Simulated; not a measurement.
An ordered 4-atom cell of Li2IF on the rocksalt lattice (P4/mmm), relaxed with r2SCAN in a plane-wave code. Space group P4/mmm (No. 123), tetragonal; conventional cell a = 3.888 Å, c = 5.178 Å, 19.57 Å³ an atom. Around F lie 6 Li at 2.59–2.75 Å; around Li lie 2 F at 2.59 Å and 4 I at 2.75 Å; around I lie 6 Li at 2.59–2.75 Å; around Li lie 2 I at 2.59 Å and 4 F at 2.75 Å.

The axes x, y and z are those of this cell:
```yaml
crystal:
  lattice:
    - [3.88842, 0.00000, 0.00000]
    - [0.00000, 3.88842, 0.00000]
    - [0.00000, 0.00000, 5.17753]
  atoms:
    - { symbol: F, position: [0.00000, 0.00000, 0.00000] }
    - { symbol: Li, position: [0.00000, 0.00000, 0.50000] }
    - { symbol: I, position: [0.50000, 0.50000, 0.50000] }
    - { symbol: Li, position: [0.50000, 0.50000, 0.00000] }
```

Unstrained: PBE gives a direct gap of 4.247 eV at R. With r2SCAN the gap is 4.811 eV and direct, at R. The HSE06 gap is direct at R: 5.278 eV. Meshes: PBE 6×6×6, r2SCAN 6×6×6, HSE06 4×4×4. Strains are changes of length per length, and xy shears are angles. After each strain the atoms were relaxed again with r2SCAN within the symmetry that the strain leaves, so tilts or polar shifts that break it weren't tested; points keep the names that they have in the unstrained zone. The calculation is spin-unpolarised, and the structure need not be a phase that has been made.

Q: Estimate what biaxial -2.45 % in x and y, z held does to the gap.

A: PBE: the gap goes from 4.247 to 4.048 eV (-0.199 eV). r2SCAN: the gap goes from 4.811 to 4.610 eV (-0.201 eV). HSE06: the gap goes from 5.278 to 5.073 eV (-0.205 eV). The r2SCAN energy rises by 5.3 meV an atom.

Q: Estimate what xy shear, engineering strain (angle) +2.68 % does to the gap.

A: PBE: the gap goes from 4.247 to 4.250 eV (+0.003 eV). r2SCAN: the gap goes from 4.811 to 4.813 eV (+0.002 eV). HSE06: the gap goes from 5.278 to 5.282 eV (+0.004 eV). The r2SCAN energy rises by 0.4 meV an atom.

Spin-orbit coupling is left out, which matters wherever the heavy atoms make up the band edges.

The meshes of the hybrids are coarse, so their gaps aren't converged to the digits shown.

Wall-clock times with 4 atoms in the input: PBE single point (2 runs), 1.1 to 1.4 s each on 4 threads; r2SCAN single point (3 runs), 2.6 to 5.2 s each on 2 to 4 threads; PBE band structure, 3.5 s on 2 threads; r2SCAN relaxation, 12 s on 2 threads; HSE06 single point (3 runs), 22 to 40 s each on 2 to 4 threads; PBE relaxation, 29 s on 2 threads. They ran on Arm Neoverse V2. Launch command of the longest: `dft run input.yaml --threads 2 --pin off --max-ram 2211MiB --backend cpu --events-out ev --progress --plain --runs-dir out`. The times give a sense of scale, and aren't a controlled comparison. The hosts were shared with other jobs. The program was a development build.
